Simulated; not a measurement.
# Rb2S (antifluorite): G0W0 against its settings

Rb2S (antifluorite), relaxed with r2SCAN; one-shot G0W0 without spin-orbit coupling. Spin-unpolarised throughout; all numbers are computed.

```yaml
crystal:
  lattice:
    - [0.00000, 3.88448, 3.88448]
    - [3.88448, 0.00000, 3.88448]
    - [3.88448, 3.88448, 0.00000]
  atoms:
    - { symbol: S, position: [0.00000, 0.00000, 0.00000] }
    - { symbol: Rb, position: [0.25000, 0.25000, 0.25000] }
    - { symbol: Rb, position: [0.75000, 0.75000, 0.75000] }
```

Gaps are read over the mesh points alone. G0W0 here is at a finite number of bands, screening cutoff and k mesh, not at the basis limit.

| start | potentials | frequency model | mesh | empty bands | screening cutoff (eV) | Kohn-Sham gap (eV) | G0W0 gap (eV) | rough cost |
| --- | --- | --- | --- | --- | --- | --- | --- | --- |
| PBE | PAW | contour deformation | 4×4×4 | 440 | 140 | 2.02 | 3.42 | 5 core-minutes |
| PBE | PAW | contour deformation | 4×4×4 | 810 | 210 | 2.02 | 3.48 | 30 core-minutes |
| HSE06 | PAW | contour deformation | 4×4×4 | 440 | 140 | 2.92 | 3.97 | 16 core-minutes |
| LDA | PAW | contour deformation | 4×4×4 | 440 | 140 | 1.72 | 3.33 | 6 core-minutes |
| r2SCAN | PAW | contour deformation | 4×4×4 | 440 | 140 | 2.36 | 3.64 | 6 core-minutes |
| PBE | PAW | Godby-Needs pole | 4×4×4 | 440 | 140 | 2.02 | 3.45 | 7 core-minutes |
| PBE | PAW | contour deformation | 4×4×4 | 190 | 80 | 2.02 | 3.28 | 50 core-seconds |
| PBE | norm-conserving | contour deformation | 4×4×4 | 440 | 140 | 2.01 | 3.42 | 7 core-minutes |

The quasiparticle gap on this mesh is 3.48 eV (X to Γ), against 2.02 eV from PBE: +1.46 eV. Renormalisation factors Z lie between 0.73 and 0.82.

Raising bands and cutoff together moves the gap by +0.14 eV (80 to 140 eV), then +0.06 eV (140 to 210 eV); the last step is still large, so the basis limit isn't reached. Starting from HSE06 (2.92 eV against PBE's 2.02 eV) gives 3.97 eV, +0.55 eV from G0W0@PBE at the same screening cutoff. Starting from LDA (1.72 eV against PBE's 2.02 eV) gives 3.33 eV, -0.09 eV from G0W0@PBE at the same screening cutoff. Starting from r2SCAN (2.36 eV against PBE's 2.02 eV) gives 3.64 eV, +0.22 eV from G0W0@PBE at the same screening cutoff. The Godby-Needs plasmon pole differs from contour deformation by +0.03 eV. 

Hardware used for the timed runs behind this: 2 threads of Arm Neoverse V2. The hosts were shared with other jobs. The program was a development build.
